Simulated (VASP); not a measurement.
# InGa7As8 (F-43m) in VASP: a series of runs

Runs on InGa7As8. Level: PBE. Tasks: relaxation of cell and atoms.

All numbers are computed with VASP 6.6.1; they aren't measurements. Logs are shortened: lines on timing, memory, paths and dates and some standing lists are left out, and cuts for length are marked.

## Step 1: Starting point

It takes space group F-43m (No. 216, cubic). The conventional cell has a = 11.403 Å, b = 11.403 Å, c = 11.403 Å, α = 90.00°, β = 90.00°, γ = 90.00°. In (site symmetry -43m) is surrounded by 4 As at 2.47 Å. Ga (site symmetry 2mm) has 4 As at 2.47 Å as nearest neighbours. Ga (site symmetry -43m) has 4 As at 2.47 Å as nearest neighbours. Around As (site symmetry 3m) lie 1 In at 2.47 Å and 3 Ga at 2.47 Å. As (site symmetry 3m) has 4 Ga at 2.47 Å as nearest neighbours.

The cell was built by a generator and needn't be a form met in nature.

## Step 2: Relaxation of cell and atoms, PBE

Contents of INCAR:

```
  ALGO = Normal
  EDIFF = 1E-6
  EDIFFG = -0.01
  ENCUT = 600
  GGA = PE
  IBRION = 2
  ISIF = 3
  ISMEAR = 0
  KPAR = 4
  LASPH = T
  LCHARG = F
  LREAL = F
  LWAVE = F
  NELM = 80
  NSW = 90
  PREC = Accurate
  SIGMA = 0.03
```

Contents of KPOINTS:

```
k-points
0
Gamma
  6 6 6
```

Contents of POSCAR:

```
InGa7As8
1.0
   -5.7014875000      5.7014875000      0.0000000000
   -5.7014875000      0.0000000000      5.7014875000
    0.0000000000      5.7014875000      5.7014875000
In Ga As
1 7 8
Direct
    0.0000000000      0.0000000000      0.0000000000
    0.5000000000      0.0000000000      0.0000000000
    0.0000000000      0.5000000000      0.0000000000
    0.0000000000      0.0000000000      0.5000000000
    0.5000000000      0.5000000000      0.0000000000
    0.5000000000      0.0000000000      0.5000000000
    0.0000000000      0.5000000000      0.5000000000
    0.5000000000      0.5000000000      0.5000000000
    0.8750000000      0.8750000000      0.3750000000
    0.3750000000      0.8750000000      0.3750000000
    0.8750000000      0.3750000000      0.3750000000
    0.8750000000      0.8750000000      0.8750000000
    0.3750000000      0.3750000000      0.3750000000
    0.3750000000      0.8750000000      0.8750000000
    0.8750000000      0.3750000000      0.8750000000
    0.3750000000      0.3750000000      0.8750000000
```

Potentials or basis: VASP PAW PBE potentials, release 64 (In_d, Ga_d, As).

On the command line:

```bash
$ cat potpaw_PBE.64/In_d/POTCAR potpaw_PBE.64/Ga_d/POTCAR potpaw_PBE.64/As/POTCAR > POTCAR
$ mpirun -np 4 vasp_std > vasp.out
```

OUTCAR:

```text
EDIFF = 1E-6
   EDIFFG = -0.01
   ENCUT = 600
   GGA = PE
   IBRION = 2
   ISIF = 3
   ISMEAR = 0
   LASPH = T
   LREAL = F
   NELM = 80
   NSW = 90
   PREC = Accurate

 ion  position               nearest neighbor table
   1  0.000  0.000  0.000-  12 2.47   9 2.47  14 2.47  15 2.47
   2  0.500  0.000  0.000-  14 2.47  12 2.47  10 2.47  16 2.47
   3  0.000  0.500  0.000-  15 2.47  12 2.47  11 2.47  16 2.47
   4  0.000  0.000  0.500-   9 2.47  10 2.47  11 2.47  12 2.47
   5  0.500  0.500  0.000-  16 2.47  14 2.47  15 2.47  13 2.47
   6  0.500  0.000  0.500-  10 2.47   9 2.47  13 2.47  14 2.47
[... 8 lines left out ...]
  15  0.875  0.375  0.875-   3 2.47   1 2.47   5 2.47   7 2.47
  16  0.375  0.375  0.875-   5 2.47   3 2.47   2 2.47   8 2.47

  LATTYP: Found a face centered cubic cell.
 ALAT       =    11.4029750000

  Lattice vectors:

 A1 = (  -5.7014875000,   5.7014875000,   0.0000000000)
 A2 = (  -5.7014875000,   0.0000000000,   5.7014875000)
 A3 = (   0.0000000000,   5.7014875000,   5.7014875000)

Analysis of symmetry for initial positions (statically):
=====================================================================
 Subroutine PRICEL returns:
 Original cell was already a primitive cell.

 Routine SETGRP: Setting up the symmetry group for a
 face centered cubic supercell.

 Subroutine GETGRP returns: Found 24 space group operations
 (whereof 24 operations were pure point group operations)
 out of a pool of 48 trial point group operations.

The static configuration has the point symmetry T_d .

Analysis of symmetry for dynamics (positions and initial velocities):
=====================================================================
 Subroutine PRICEL returns:
 Original cell was already a primitive cell.

 Routine SETGRP: Setting up the symmetry group for a
 face centered cubic supercell.

 Subroutine GETGRP returns: Found 24 space group operations
 (whereof 24 operations were pure point group operations)
 out of a pool of 48 trial point group operations.

The dynamic configuration has the point symmetry T_d .

 Subroutine INISYM returns: Found 24 space group operations
 (whereof 24 operations are pure point group operations),
 and found     1 'primitive' translations

----------------------------------------------------------------------------------------

                                     Primitive cell

  volume of cell :     370.6760

  direct lattice vectors                    reciprocal lattice vectors
    -5.701487500  5.701487500  0.000000000    -0.087696413  0.087696413 -0.087696413
    -5.701487500  0.000000000  5.701487500    -0.087696413 -0.087696413  0.087696413
     0.000000000  5.701487500  5.701487500     0.087696413  0.087696413  0.087696413

  length of vectors
     8.063120948  8.063120948  8.063120948     0.151894642  0.151894642  0.151894642

  position of ions in fractional coordinates (direct lattice)
     0.000000000  0.000000000  0.000000000
     0.500000000  0.000000000  0.000000000
     0.000000000  0.500000000  0.000000000
     0.000000000  0.000000000  0.500000000
     0.500000000  0.500000000  0.000000000
     0.500000000  0.000000000  0.500000000
[... 8 lines left out ...]
     0.875000000  0.375000000  0.875000000
     0.375000000  0.375000000  0.875000000

  ion indices of the primitive-cell ions
   primitive index   ion index
                 1           1
                 2           2
                 3           3
                 4           4
                 5           5
                 6           6
[... 8 lines left out ...]
                15          15
                16          16

----------------------------------------------------------------------------------------

 KPOINTS: k-points

Automatic generation of k-mesh.
 Grid dimensions read from file:
 generate k-points for:    6    6    6

 Generating k-lattice:

  Cartesian coordinates                     Fractional coordinates (reciprocal lattice)
    -0.014616069  0.014616069 -0.014616069     0.166666667  0.000000000  0.000000000
    -0.014616069 -0.014616069  0.014616069     0.000000000  0.166666667  0.000000000
     0.014616069  0.014616069  0.014616069     0.000000000  0.000000000  0.166666667

  Length of vectors
     0.025315774  0.025315774  0.025315774

  Shift w.r.t. Gamma in fractional coordinates (k-lattice)
     0.000000000  0.000000000  0.000000000

 Subroutine IBZKPT returns following result:
 ===========================================

 Found     16 irreducible k-points:

 Following reciprocal coordinates:
            Coordinates               Weight
  0.000000  0.000000  0.000000      1.000000
  0.166667  0.000000  0.000000      8.000000
  0.333333  0.000000  0.000000      8.000000
  0.500000  0.000000  0.000000      4.000000
  0.166667  0.166667  0.000000      6.000000
  0.333333  0.166667  0.000000     24.000000
[... 8 lines left out ...]
 -0.333333  0.333333  0.166667     24.000000
 -0.333333  0.500000  0.166667     12.000000
   k-points           NKPTS =     16   k-points in BZ     NKDIM =     16   number of bands    NBANDS=     86
   number of dos      NEDOS =    301   number of ions     NIONS =     16
   total plane-waves  NPLWV = 262144
   dimension x,y,z NGX =    64 NGY =   64 NGZ =   64
   dimension x,y,z NGXF=   128 NGYF=  128 NGZF=  128
   ions per type =               1   7   8
   NGX,Y,Z   is equivalent  to a cutoff of  13.20, 13.20, 13.20 a.u.
   NGXF,Y,Z  is equivalent  to a cutoff of  26.39, 26.39, 26.39 a.u.
 SYSTEM =  unknown system
   PREC   = accura    normal or accurate (medium, high low for compatibility)
   ISTART =      0    job   : 0-new  1-cont  2-samecut
   ICHARG =      2    charge: 1-file 2-atom 10-const
   ISPIN  =      1    spin polarized calculation?
   LNONCOLLINEAR =      F non collinear calculations
   LSORBIT =      F    spin-orbit coupling
   LASPH  =      T    aspherical Exc in radial PAW
   ENCUT  =  600.0 eV  44.10 Ry    6.64 a.u.  16.10 16.10 16.10*2*pi/ulx,y,z
   NELM   =     80;   NELMIN=  2; NELMDL= -5     # of ELM steps
   EDIFF  = 0.1E-05   stopping-criterion for ELM
   LREAL  =      F    real-space projection
   EDIFFG = -.1E-01   stopping-criterion for IOM
   NSW    =     90    number of steps for IOM
   IBRION =      2    ionic relax: 0-MD 1-quasi-New 2-CG
   NFREE  =      1    steps in history (QN), initial steepest desc. (CG)
   ISIF   =      3    stress and relaxation
   ISYM   =      2    0-nonsym 1-usesym 2-fastsym
   POTIM  = 0.5000    time-step for ionic-motion
   TEBEG  =    0.0;   TEEND  =   0.0 temperature during run
   PSTRESS=    0.0 pullay stress
   NELECT =     144.0000    total number of electrons
   NUPDOWN=      -1.0000    fix difference up-down
   EMIN   =  10.00;   EMAX   =-10.00  energy-range for DOS
   EFERMI =   0.00;   METHOD = LEGACY
   ISMEAR =     0;   SIGMA  =   0.03  broadening in eV -4-tet -1-fermi 0-gaus
   EFERMI_NEDOS =   21; number of points for ismear=-14 and -15
   IALGO  =     38    algorithm
   IMIX   =      4    mixing-type and parameters
     AMIX     =   0.40;   BMIX     =  1.00
     AMIX_MAG =   1.60;   BMIX_MAG =  1.00
  volume/ion in A,a.u.               =      23.17       156.34
  Fermi-wavevector in a.u.,A,eV,Ry     =   1.194531  2.257337 19.414217  1.426905
  Thomas-Fermi vector in A             =   2.330519
   LORBIT       =      0    0 simple, 1 ext, 2 COOP (PROOUT), +10 PAW based schemes
   GGA     = PE    functional components
   LHFCALC =     F    Hartree Fock is set to
   AEXX    =    0.0000 exact exchange contribution
   IVDW    =     0    specifies the selected vdW correction
   LEPSILON=     F    determine dielectric tensor
   LRPA    =     F    only Hartree local field effects (RPA)
 conjugate gradient relaxation of ions
 non-spin polarized calculation
 Gauss-broadening in eV      SIGMA  =   0.03
  energy-cutoff  :      600.00
  volume of cell :      370.68
 maximum number of plane-waves:     12398
   NGX = 33   NGY = 33   NGZ = 33

--------------------------------------- Ionic step        1  -------------------------------------------

 number of electron     144.0000044 magnetization

 Free energy of the ion-electron system (eV)
  ---------------------------------------------------
  ext. energy  EPLUGINS =         0.00000000
  ---------------------------------------------------
  free energy    TOTEN  =       -64.93265532 eV

  energy without entropy =      -64.93265532  energy(sigma->0) =      -64.93265532

------------------------ aborting loop because EDIFF is reached ----------------------------------------

  FORCE on cell =-STRESS in cart. coord.  units (eV):
  Direction    XX          YY          ZZ          XY          YZ          ZX
  --------------------------------------------------------------------------------------
  -------------------------------------------------------------------------------------
  Total        9.4240180      9.4240180      9.4240180      0.0000000     -0.0000000     -0.0000000
  in kB       40.7335407     40.7335407     40.7335407      0.0000000     -0.0000000     -0.0000000
  external PRESSURE =      40.7335407 kB  Pullay stress =       0.0000000 kB
[... 131 lines left out ...]
  FREE ENERGIE OF THE ION-ELECTRON SYSTEM (eV)
  ---------------------------------------------------
  free  energy   TOTEN  =       -65.4164065298 eV

  energy  without entropy=      -65.4161922700  energy(sigma->0) =      -65.41629940

[... ionic steps 4 to 11 ...]

--------------------------------------- Ionic step       12  -------------------------------------------

 number of electron     143.9999917 magnetization

------------------------ aborting loop because EDIFF is reached ----------------------------------------
[... 95 lines left out ...]
--------------------------------------- Ionic step       14  -------------------------------------------

 number of electron     143.9999917 magnetization

 Free energy of the ion-electron system (eV)
  ---------------------------------------------------
  ext. energy  EPLUGINS =         0.00000000
  ---------------------------------------------------
  free energy    TOTEN  =       -65.45284140 eV

  energy without entropy =      -65.45262707  energy(sigma->0) =      -65.45273423

 E-fermi :   3.5436     XC(G=0):  -9.2808

 val. band max:        3.5344516031   @ k =   0.0000   0.0000   0.0000
 cond. band min:       4.2917922649   @ k =   0.0000   0.0000   0.0000
 fundamental gap:      0.7573406618
 Fermi energy:         3.5435903054

 k-point     1 :       0.0000    0.0000    0.0000
  band No.  band energies     occupation
      1     -11.2877      2.00000
      2     -11.2877      2.00000
      3     -11.2877      2.00000
      4     -11.2629      2.00000
      5     -11.2583      2.00000
      6     -11.2583      2.00000
[... 1381 lines left out ...]
     83       7.4332      0.00000
     84       7.5898      0.00000
 [bands above 84 left out]

------------------------ aborting loop because EDIFF is reached ----------------------------------------

  FORCE on cell =-STRESS in cart. coord.  units (eV):
  Direction    XX          YY          ZZ          XY          YZ          ZX
  --------------------------------------------------------------------------------------
  -------------------------------------------------------------------------------------
  Total        0.0335455      0.0335455      0.0335455      0.0000000      0.0000000     -0.0000000
  in kB        0.1371089      0.1371089      0.1371089      0.0000000      0.0000000     -0.0000000
  external PRESSURE =       0.1371089 kB  Pullay stress =       0.0000000 kB
[... 31 lines left out ...]
  FREE ENERGIE OF THE ION-ELECTRON SYSTEM (eV)
  ---------------------------------------------------
  free  energy   TOTEN  =       -65.4528413963 eV

  energy  without entropy=      -65.4526270727  energy(sigma->0) =      -65.45273423

 reached required accuracy - stopping structural energy minimisation
```

Wall time 32 min (4 MPI ranks of Intel Xeon Platinum 8488C (Sapphire Rapids), shared host); peak memory 0.97 GiB.

Results:

```
Free energy                            : -65.4528 eV
Relaxed volume                         : 24.50 Å³/atom
Relaxed cell                           : a = 8.215 Å, b = 8.215 Å, c = 8.215 Å, α = 60.00°, β = 60.00°, γ = 60.00°
Space group after relaxing (to 0.05 Å) : F-43m (No. 216)
Energy gained by relaxing              : 32.5 meV/atom
Ionic steps                            : 14
Pressure after relaxing                : 0.0 GPa
Band gap on the k mesh                 : none (metal or under the smearing width)
```

The path:
| step | energy change (eV) | largest force (eV/Å) | pressure (GPa) | volume (Å³) |
| --- | --- | --- | --- | --- |
| 1 | 0.0000 | 1.5436 | 4.07 | 370.68 |
| 2 | -0.4583 | 0.2026 | -1.49 | 403.18 |
| 3 | -0.4838 | 0.4132 | -0.60 | 396.60 |
| 4 | -0.5165 | 0.1375 | -0.16 | 392.94 |
| 5 | -0.5193 | 0.0416 | 0.13 | 391.01 |
| 6 | -0.5195 | 0.0365 | 0.08 | 391.37 |
| 7 | -0.5201 | 0.0161 | 0.00 | 391.95 |
| 8 | -0.5201 | 0.0143 | -0.02 | 392.02 |
| 9 | -0.5201 | 0.0142 | -0.02 | 392.04 |
| 10 | -0.5201 | 0.0129 | -0.01 | 392.08 |
| 11 | -0.5201 | 0.0111 | -0.04 | 392.15 |
| 12 | -0.5201 | 0.0150 | 0.00 | 392.10 |
| 13 | -0.5201 | 0.0115 | -0.02 | 392.13 |
| 14 | -0.5202 | 0.0038 | 0.01 | 391.99 |

Final structure:
```cif
data_structure
_symmetry_space_group_name_H-M 'P 1'
_symmetry_Int_Tables_number 1
_cell_length_a 8.2148
_cell_length_b 8.2148
_cell_length_c 8.2148
_cell_angle_alpha 60.000
_cell_angle_beta 60.000
_cell_angle_gamma 60.000
_cell_volume 391.99
loop_
_atom_site_label
_atom_site_type_symbol
_atom_site_fract_x
_atom_site_fract_y
_atom_site_fract_z
_atom_site_occupancy
In1 In 0.00000 0.00000 0.00000 1
Ga1 Ga 0.50007 0.99993 0.99993 1
Ga2 Ga 0.99993 0.50007 0.99993 1
Ga3 Ga 0.99993 0.99993 0.50007 1
Ga4 Ga 0.50007 0.50007 0.99993 1
Ga5 Ga 0.50007 0.99993 0.50007 1
Ga6 Ga 0.99993 0.50007 0.50007 1
Ga7 Ga 0.50000 0.50000 0.50000 1
As1 As 0.87027 0.87027 0.38920 1
As2 As 0.37499 0.87502 0.37499 1
As3 As 0.87502 0.37499 0.37499 1
As4 As 0.87027 0.87027 0.87027 1
As5 As 0.37499 0.37499 0.37499 1
As6 As 0.38920 0.87027 0.87027 1
As7 As 0.87027 0.38920 0.87027 1
As8 As 0.37499 0.37499 0.87502 1
```

## Step 3: Relaxation of cell and atoms, PBE

This run uses another cell than the first one, of 24.50 Å³/atom, 1.058 times its volume.

Edit INCAR of step 2 so:

```diff
@@ -1,4 +1,4 @@
   ALGO = Normal
-  EDIFF = 1E-6
-  EDIFFG = -0.01
+  EDIFF = 1E-7
+  EDIFFG = -0.005
   ENCUT = 600
```

KPOINTS is that of step 2.

Contents of POSCAR:

```
InGa7As8                                
1.0
   -5.8087520655      5.8087520655     -0.0000000000
   -5.8087520655     -0.0000000000      5.8087520655
    0.0000000000      5.8087520655      5.8087520655
  In              Ga              As            
     1     7     8
Direct
     0.0000000000000000    0.0000000000000000    0.0000000000000000
     0.5000742774557081    0.9999257225442919    0.9999257225442919
     0.9999257225442919    0.5000742774557081    0.9999257225442919
     0.9999257225442919    0.9999257225442919    0.5000742774557081
     0.5000742774557081    0.5000742774557081    0.9999257225442919
     0.5000742774557081    0.9999257225442919    0.5000742774557081
     0.9999257225442919    0.5000742774557081    0.5000742774557081
     0.5000000000000000    0.5000000000000000    0.5000000000000000
     0.8702664295960023    0.8702664295960023    0.3892007112119934
     0.3749924252733822    0.8750227241798537    0.3749924252733822
     0.8750227241798537    0.3749924252733822    0.3749924252733822
     0.8702664295960023    0.8702664295960023    0.8702664295960023
     0.3749924252733822    0.3749924252733822    0.3749924252733822
     0.3892007112119934    0.8702664295960023    0.8702664295960023
     0.8702664295960023    0.3892007112119934    0.8702664295960023
     0.3749924252733822    0.3749924252733822    0.8750227241798537
```

Potentials or basis: VASP PAW PBE potentials, release 64 (In_d, Ga_d, As).

On the command line:

```bash
$ cat potpaw_PBE.64/In_d/POTCAR potpaw_PBE.64/Ga_d/POTCAR potpaw_PBE.64/As/POTCAR > POTCAR
$ mpirun -np 4 vasp_std > vasp.out
```

It took 5.4 min on 4 MPI ranks of Intel Xeon Platinum 8488C (Sapphire Rapids), shared host; peak memory 1 GiB.

It converged, with:

| Item | Value |
| --- | --- |
| Free energy | -65.4554 eV |
| Pressure after relaxing | 0.0 GPa |
| Largest force after relaxing | 0.004 eV/Å |
| Band gap on the k mesh | none (metal or under the smearing width) |

Forces on the atoms (eV/Å):
```
In   0.000  0.000  0.000
Ga   0.000  0.000  0.004
Ga   0.000  0.004  0.000
Ga  -0.004  0.000  0.000
Ga   0.004  0.000  0.000
Ga   0.000 -0.004  0.000
Ga   0.000  0.000 -0.004
Ga   0.000  0.000  0.000
As  -0.002 -0.002 -0.002
As   0.001  0.001 -0.001
As   0.001 -0.001  0.001
As  -0.002  0.002  0.002
As  -0.001  0.001  0.001
As   0.002 -0.002  0.002
As   0.002  0.002 -0.002
As  -0.001 -0.001 -0.001
```

Final structure:
```
CELL_PARAMETERS angstrom
-5.80875 5.80875 0.00000
-5.80875 0.00000 5.80875
0.00000 5.80875 5.80875
ATOMIC_POSITIONS crystal
In 0.00000 0.00000 0.00000
Ga 0.50007 0.99993 0.99993
Ga 0.99993 0.50007 0.99993
Ga 0.99993 0.99993 0.50007
Ga 0.50007 0.50007 0.99993
Ga 0.50007 0.99993 0.50007
Ga 0.99993 0.50007 0.50007
Ga 0.50000 0.50000 0.50000
As 0.87027 0.87027 0.38920
As 0.37499 0.87502 0.37499
As 0.87502 0.37499 0.37499
As 0.87027 0.87027 0.87027
As 0.37499 0.37499 0.37499
As 0.38920 0.87027 0.87027
As 0.87027 0.38920 0.87027
As 0.37499 0.37499 0.87502
```

Levels at points of the mesh, in eV from the Fermi level:
```
           k point  band 70  band 71  band 72  band 73  band 74  band 75
(0.00, 0.00, 0.00)    -0.08    -0.01    -0.01    -0.01     0.75     0.75
(0.50, 0.00, 0.00)    -0.70    -0.53    -0.53     1.07     1.30     2.04
(0.50, 0.50, 0.00)    -1.13    -1.00    -1.00     1.96     1.99     2.42
```

Caveat: the relaxation stopped at its first step, so nothing moved.
